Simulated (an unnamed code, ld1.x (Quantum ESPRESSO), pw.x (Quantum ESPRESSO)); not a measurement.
# Equation-of-state test of one ultrasoft potential (N)

nitrogen (N), ultrasoft, made with ld1.x (Quantum ESPRESSO) 7.5 (PBE, scalar-relativistic). Core [He], reference 2s2 2p3. Waves: 2s (bound): rcut 0.90, rcutus 1.25 bohr; 2s channel at -0.55 Ry: rcut 0.90, rcutus 1.25 bohr; 2p (bound): rcut 1.65, rcutus 2.25 bohr; 2p channel at -0.1 Ry: rcut 1.65, rcutus 2.25 bohr; 3d channel at 0.3 Ry: rcut 1.50, rcutus 2.00 bohr. Local part: all-electron potential smoothed inside 1.60 bohr (lloc = -1). Core correction: none. Augmentation charge: built from norm-conserving waves at rcut, not smoothed further.

Crystal test: diamond N in pw.x 7.5, no spin, 11³ k-points, Fermi–Dirac smearing 0.01 Ry, cutoffs 40/600 Ry. The reference is all-electron LAPW (unnamed code) with the same functional, mesh and smearing; V0 and B0 come from Birch–Murnaghan fits to the pressures at five volumes. Errors are pseudo minus all-electron; Δ is the rms difference of the E(V) curves that follow from these fits, minima aligned, over ±6 % about the mean V0. Mesh and smearing are coarse, so the numbers serve the comparison and aren't converged zero-temperature values; the lattice is a test structure that the element need not adopt. Spin polarisation is left out.

| V (Å³/atom) | P all-electron (GPa) | P pseudo (GPa) |
| --- | --- | --- |
| 8.751 | 7.68 | 10.43 |
| 8.982 | 3.20 | 5.46 |
| 9.212 | -0.81 | 1.03 |
| 9.442 | -4.42 | -2.90 |
| 9.673 | -7.65 | -6.40 |

All-electron: a0 = 4.185 Å (V0 = 9.16 Å³/atom), B0 = 154.7 GPa.

Pseudopotential: mean pressure error (GPa): +1.92; a0 (Å): 4.201; a0 error (%): +0.39; B0 error (%): +5.3; Δ (meV/atom): 3.8. The largest radius (2.25 bohr) exceeds half the bond length (1.72 bohr), so the spheres overlap, which is one possible source of error among others. Atomic configuration tests: 1 of 7 tests not solved or not reliable.

Problem. At the middle volume, how do free energy and pressure move when the wave cutoff is lowered (ecutrho held at 600 Ry)?

Solution.

```csv
cutoff (Ry),shift of F (meV/atom),shift of P (GPa)
18,+79.2,-2.98
24,+22.3,-1.28
32,+4.5,-0.14
```

The run at the middle volume (56 k-points, 7 iterations) took about 5.3 s on one core of a shared host (Neoverse-V2, 96 threads, 742 GiB, load 31).
